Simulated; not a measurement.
Computed with DFT PBE, scalar-relativistic, plane waves, PAW. All cells share a 420 eV cutoff and Γ-centred k meshes spaced at most about 0.3 Å⁻¹ (about 0.25 or finer for metals, 2π included). No spin polarisation.

Each guess is relaxed in cell and atoms at zero pressure, on a coarse mesh first where it starts far from rest and then on a converged one. The steps can't lower the symmetry of the start, but it can rise. Energies are static (0 K, no zero-point motion).

Two unrelaxed guesses for Cd4SbO:

A.

```cif
data_structure
_symmetry_space_group_name_H-M 'I4/mmm'
_symmetry_Int_Tables_number 139
_cell_length_a 5.8373
_cell_length_b 5.8373
_cell_length_c 8.1967
_cell_angle_alpha 90.000
_cell_angle_beta 90.000
_cell_angle_gamma 90.000
_cell_volume 279.29
loop_
_atom_site_label
_atom_site_type_symbol
_atom_site_symmetry_multiplicity
_atom_site_Wyckoff_symbol
_atom_site_fract_x
_atom_site_fract_y
_atom_site_fract_z
_atom_site_occupancy
Cd1 Cd 4 d 0.00000 0.50000 0.25000 1
Cd2 Cd 4 e 0.00000 0.00000 0.81367 1
Sb1 Sb 2 b 0.00000 0.00000 0.50000 1
O1 O 2 a 0.00000 0.00000 0.00000 1
```

B.

```cif
data_structure
_symmetry_space_group_name_H-M 'F-43m'
_symmetry_Int_Tables_number 216
_cell_length_a 8.0375
_cell_length_b 8.0375
_cell_length_c 8.0375
_cell_angle_alpha 90.000
_cell_angle_beta 90.000
_cell_angle_gamma 90.000
_cell_volume 519.24
loop_
_atom_site_label
_atom_site_type_symbol
_atom_site_symmetry_multiplicity
_atom_site_Wyckoff_symbol
_atom_site_fract_x
_atom_site_fract_y
_atom_site_fract_z
_atom_site_occupancy
Cd1 Cd 16 e 0.13628 0.36372 0.63628 1
Sb1 Sb 4 c 0.25000 0.25000 0.25000 1
O1 O 4 d 0.25000 0.25000 0.75000 1
```

Problem. Do they relax into the same structure? If not, which is lower?

Solution. No. B ends lower, by 187 meV/atom. A: I4/mmm at 23.3 Å³/atom → I4/mmm at 28.1 Å³/atom; B: F-43m at 21.6 Å³/atom → F-43m at 30.2 Å³/atom. Counting Cd or Sb atoms around O (for each partner element, those within 1.25 times its shortest distance or 1.15 times the sum of covalent radii, where it is the nearest in units of that sum or under 1.3), the end of A has O 2 and the end of B has O 4. End of A. Conventional cell: a = 5.935 Å, c = 9.585 Å. Cd on a site of symmetry -4m2 is surrounded by 4 Cd at 2.99 Å; around Sb lie 2 Cd at 2.79 Å; around O lie 2 Cd at 2.00 Å; 1 more site not described. End of B. Conventional cell: a = 8.980 Å. Cd has 1 O at 2.15 Å, 3 Cd at 2.85 Å, 3 Cd at 3.50 Å and 3 Sb at 3.69 Å; Sb is surrounded by 12 Cd at 3.69 Å; O has 4 Cd at 2.15 Å.

Ends held by symmetry can be saddle points. Neither end is the lowest form computed: that has space group P4/mmm (No. 123) and lies 39 meV/atom below the better end. Spin–orbit coupling, which can matter for Sb, is left out. Some types were kept out of the candidates beforehand, so the set may lack a known form.
